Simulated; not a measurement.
# Calculated gradients around a point defect for Al2O3 with phosphorus replacing O

Defect: phosphorus replacing O, cell charge -1, 40 atoms; a supercell of Al2O3 (corundum type, R-3c) built from a measured structure from the Crystallography Open Database (COD), with the ions relaxed around the defect (PBE).

Space group C2 (No. 5); a = 10.2604, b = 9.5210, c = 6.9987 Å, β = 95.85°.

| site | Wyckoff | site symmetry | x | y | z |
| --- | --- | --- | --- | --- | --- |
| Al1 | 4c | 1 | 0.3519 | 0.0024 | 0.3919 |
| Al2 | 4c | 1 | 0.8551 | 0.0015 | 0.4099 |
| Al3 | 4c | 1 | 0.6096 | 0.2536 | 0.8973 |
| Al4 | 4c | 1 | 0.5984 | 0.7509 | 0.8943 |
| Al9 | 4c | 1 | 0.6674 | 0.9855 | 0.1247 |
| Al10 | 4c | 1 | 0.1461 | 0.0050 | 0.1050 |
| Al11 | 4c | 1 | 0.3964 | 0.7508 | 0.5965 |
| Al12 | 4c | 1 | 0.3991 | 0.2492 | 0.6091 |
| P | 2a | 2 | 0.5000 | 0.0825 | 0.0000 |
| O18 | 2a | 2 | 0.5000 | 0.5964 | 0.0000 |
| O19 | 4c | 1 | 0.2497 | 0.8479 | 0.4978 |
| O21 | 4c | 1 | 0.6818 | 0.0768 | 0.3572 |
| O22 | 4c | 1 | 0.1718 | 0.0788 | 0.3460 |
| O23 | 4c | 1 | 0.4193 | 0.8173 | 0.8406 |
| O24 | 4c | 1 | 0.4222 | 0.3364 | 0.8423 |
| O29 | 2b | 2 | 0.5000 | 0.9063 | 0.5000 |
| O30 | 2b | 2 | 0.5000 | 0.4055 | 0.5000 |
| O31 | 4c | 1 | 0.7608 | 0.1544 | 0.0009 |
| O33 | 4c | 1 | 0.3177 | 0.9161 | 0.1551 |
| O34 | 4c | 1 | 0.8330 | 0.9248 | 0.1631 |
| O35 | 4c | 1 | 0.5811 | 0.1794 | 0.6435 |
| O36 | 4c | 1 | 0.5753 | 0.6740 | 0.6502 |

One atom of each set is listed; the run and its k-mesh use a cell of 40 atoms with edges of 7.00, 7.00, 7.00 Å.

Computed with an electronic-structure code: DFT, r2SCAN, plane waves and PAW, scalar-relativistic, 500 eV cutoff, Γ-centred 3×3×3 k-points, Fermi–Dirac smearing 0.01 eV, cell charge -1.

C_Q = eQV_zz/h, which is 24.18 MHz for Q = 1 b and V_zz = 10²¹ V/m²; η = (V_xx − V_yy)/V_zz.

Moments used: Q(27Al) = 146.6 mb; Q(17O) = -25.58 mb. A dash for C_Q marks nuclei without such a moment.

The last gradient column comes from a run on the pure host: its own cell of 10 atoms at the same lattice, r2SCAN, 7×7×7 k-points, ions relaxed with PBE. Small differences can come from the two k-meshes.

**Question.** What gradients do the nuclei at and around the defect feel?

**Answer.** The run is not spin-polarised.

| site | atoms alike | distance (Å) | to the next image (Å) | V_zz (10²¹ V/m²) | η | C_Q (MHz) | V_zz (η) in the pure host |
| --- | --- | --- | --- | --- | --- | --- | --- |
| P | 1 | 0.00 | 7.00 | 0.86 | 0.73 | – | O -3.86 (0.51) |
| Al9 | 2 | 2.06 | 5.27 | -5.78 | 0.23 | -20.5 | 0.56 (0.00) |
| Al3 | 2 | 2.14 | 5.08 | -4.90 | 0.10 | -17.4 | 0.56 (0.00) |
| O24 | 2 | 2.74 | 5.14 | 4.02 | 0.51 | -2.49 | -3.86 (0.51) |
| O33 | 2 | 2.76 | 4.60 | -6.73 | 0.22 | 4.16 | -3.86 (0.51) |
| O31 | 2 | 2.76 | 4.76 | -3.17 | 0.89 | 1.96 | -3.86 (0.51) |
| Al2 | 2 | 4.47 | 5.22 | -1.08 | 0.33 | -3.82 | 0.56 (0.00) |
| O36 | 2 | 4.70 | 4.85 | -3.72 | 0.59 | 2.30 | -3.86 (0.51) |

The nearest sites are listed, then the nearest (where missing) and the farthest of each element: 8 of 22 sites, with |V_zz| up to 6.02 on the others.

Against the pure host, among the host's own atoms, the gradient tensor moves most on Al9 at 2.06 Å, by 5.76 along its most changed direction (V_zz from 0.56 to -5.78, now along another axis); on O36, the farthest listed (4.70 Å), it moves by 0.55. On Al9, Al3, O24 and Al2 the largest value lies along another axis than in the host, so the two V_zz can't be compared directly.

The impurity has 4 Al at 2.06–2.14 Å; also 2 Al at 3.24 Å.

The defect repeats with the cell of 40 atoms, so it feels its images. O36 lies about as near to a second image as to the first, so V_zz and η there (zeros too) aren't those beside a lone defect. The relaxation keeps the site symmetry 2 of the start, so the impurity can move only along its axis; a start off the site could end lower. A uniform background compensates the cell's charge. With these PAW files V_zz is typically within 2 to 3 % of all-electron values, but misses above 10 % occur on Al. The cell keeps the host's lattice, and with the defect in it the r2SCAN pressure is 11 GPa (in a charged cell this depends on the convention for the mean potential). Where η is near 1 the sign of V_zz means little.

Hardware: 1 thread of Arm Neoverse V2 (aarch64; 8 cores open to the job, memory cap 3.0 GiB, no GPU), a shared host with a load of 0.2 a core. Wall time 2.6 min, CPU time 2.6 min, peak memory 1.3 GiB.
